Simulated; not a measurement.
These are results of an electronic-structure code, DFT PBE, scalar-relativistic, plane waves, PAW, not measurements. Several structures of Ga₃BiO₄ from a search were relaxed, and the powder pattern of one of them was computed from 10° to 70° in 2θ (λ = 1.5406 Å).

Cu Kα1 powder pattern (kinematic, no thermal factors).
2θ (°) (relative intensity): 13.84 (8), 21.59 (26), 27.89 (30), 29.05 (6), 29.34 (12), 32.31 (100), 40.71 (6), 40.92 (5), 41.56 (18), 42.38 (2), 44.01 (6), 47.30 (7), 50.79 (32), 51.68 (6), 52.20 (26), 54.45 (2), 57.62 (4), 59.74 (4), 60.22 (10), 62.12 (1), 64.76 (1), 65.81 (2), 67.64 (10), 68.24 (1), 68.38 (1), 69.56 (1)

**Question.** Which structure gives it?
A. Space group I422 (No. 97), tetragonal, a = 6.800 Å, c = 5.471 Å. Ga on a site of symmetry 222 has 4 O at 1.92 Å, 2 Ga at 2.74 Å, 2 Bi at 3.40 Å and 2 Ga at 3.40 Å; Bi is surrounded by 2 Ga at 2.74 Å, 8 O at 2.96 Å and 4 Ga at 3.40 Å; O is surrounded by 2 Ga at 1.92 Å, 1 O at 2.70 Å, 2 Bi at 2.96 Å and 2 Ga at 2.96 Å; 1 more site not described.
B. Space group P4/mmm (No. 123), tetragonal, a = 3.590 Å, c = 9.215 Å. Ga on a site of symmetry 4mm has 4 O at 1.93 Å, 4 Ga at 3.21 Å, 4 Ga at 3.59 Å and 4 Bi at 3.67 Å; around Bi lie 4 Bi at 3.59 Å, 8 Ga at 3.67 Å and 8 O at 3.80 Å; O has 2 Ga at 1.93 Å, 2 Ga at 2.19 Å, 5 O at 2.51–2.54 Å, 8 O at 3.57–3.59 Å, 2 Ga at 3.69 Å and 2 Bi at 3.80 Å; 1 more site not described.
C. Space group I-42m (No. 121), tetragonal, a = 4.343 Å, c = 12.788 Å. Around Ga on a site of symmetry -4 lie 4 O at 1.88 Å; around Bi lie 4 O at 2.59 Å and 4 Ga at 3.07 Å; around O lie 2 Ga at 1.88 Å, 1 Bi at 2.59 Å and 1 Ga at 2.64 Å; 1 more site not described.
D. Space group C222 (No. 21), orthorhombic, a = 4.782 Å, b = 13.331 Å, c = 3.902 Å. Ga on a site of symmetry 2 has 4 O at 1.87–1.88 Å; Bi has 2 O at 2.32 Å; around O on its first site lie 2 Ga at 1.88 Å and 1 Ga at 2.21 Å; 2 more sites not described.

**Answer.** C. Its strongest line, at 2θ = 32.31°, has d = λ/(2 sin θ) = 2.768 Å and is the (1 1 2) reflection of the conventional I-42m cell with a = 4.343 Å, c = 12.788 Å. The others have their strongest lines at 26.2° (I422); 30.3° (C222); 31.6° (P4/mmm). In energy it lies 66 meV/atom above the lowest of those shown.

These are computed cells and needn't be stable.

Cost: 4 of the runs behind this (PBE cell relaxation; inputs of 8 atoms) needed 2.7 to 9.8 min of wall time each, on one thread of Intel Xeon Platinum 8375C (Ice Lake). Launch command: `dft run input.yaml --threads 1 --pin off --max-ram 2560MiB --backend cpu --events-out ev --progress --plain --runs-dir out`. The hosts were shared with other jobs. The program was a development build.
